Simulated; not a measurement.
Theory: DFT PBE, scalar-relativistic, plane waves, PAW. All cells share a 420 eV cutoff and Γ-centred k meshes spaced about 0.3 Å⁻¹ or finer (0.25 for metals, 2π included). No spin polarisation.

Relaxed forms of Cd3SnS4:

Cell 1.

Space group I4/mmm (No. 139). a = 5.603 Å, b = 5.603 Å, c = 11.076 Å, α = 90.00°, β = 90.00°, γ = 90.00°
| atom | site | symmetry | x | y | z |
| --- | --- | --- | --- | --- | --- |
| Cd | 2b | 4/mmm | 0.5000 | 0.5000 | 0.0000 |
| Cd | 4d | -4m2 | 0.0000 | 0.5000 | 0.2500 |
| Sn | 2a | 4/mmm | 0.0000 | 0.0000 | 0.0000 |
| S | 4c | mmm. | 0.5000 | 0.0000 | 0.0000 |
| S | 4e | 4mm | 0.0000 | 0.0000 | 0.2583 |

Cell 2.

Space group I-42m (No. 121). a = 6.088 Å, b = 6.088 Å, c = 12.098 Å, α = 90.00°, β = 90.00°, γ = 90.00°
```csv
atom,site,symmetry,x,y,z
Cd,4d,-4..,0.5000,0.0000,0.2500
Cd,2b,-42m,0.5000,0.5000,0.0000
Sn,2a,-42m,0.0000,0.0000,0.0000
S,8i,..m,0.7661,0.7661,0.3677
```

Question: Order them by Kohn–Sham gap, widest first, and say which is lowest in energy.

Answer: Gaps on the mesh: 1.33 eV for cell 2, none for cell 1. Lowest in energy is cell 2; cell 1 lies 29 meV/atom higher. The lowest form also has the widest gap. Counting S atoms around Cd and Sn (those within 1.25 times the shortest such distance or 1.15 times the sum of covalent radii): cell 1 (I4/mmm, 21.7 Å³/atom) has Cd 6, Sn 6; cell 2 (I-42m, 28.0 Å³/atom) has Cd 4, Sn 4.

Gaps are read on each cell's k mesh and can be smaller between its points; Kohn–Sham gaps at this level usually fall short of measured ones, and a small gap can close altogether. For metals, differences of a few meV/atom aren't resolved. With atoms moved at random, cell 1 and cell 2 came back. Some candidate types were left out of the draw beforehand, so a known form may be missing.

Wall times, where recorded: PBE cell relaxation (2 runs, 8 atoms), 4.5 to 5.7 min each on one thread; PBE phonon run, 30 min on 3 threads. They ran on Intel Xeon at 2.5 GHz (Skylake/Cascade Lake). Launch command of the longest: `dft run input.yaml --threads 3 --pin off --max-ram 7680MiB --backend cpu --events-out ev --progress --plain --runs-dir out`. The times give a sense of scale, and aren't a controlled comparison. The hosts were shared, and the program was a development build.
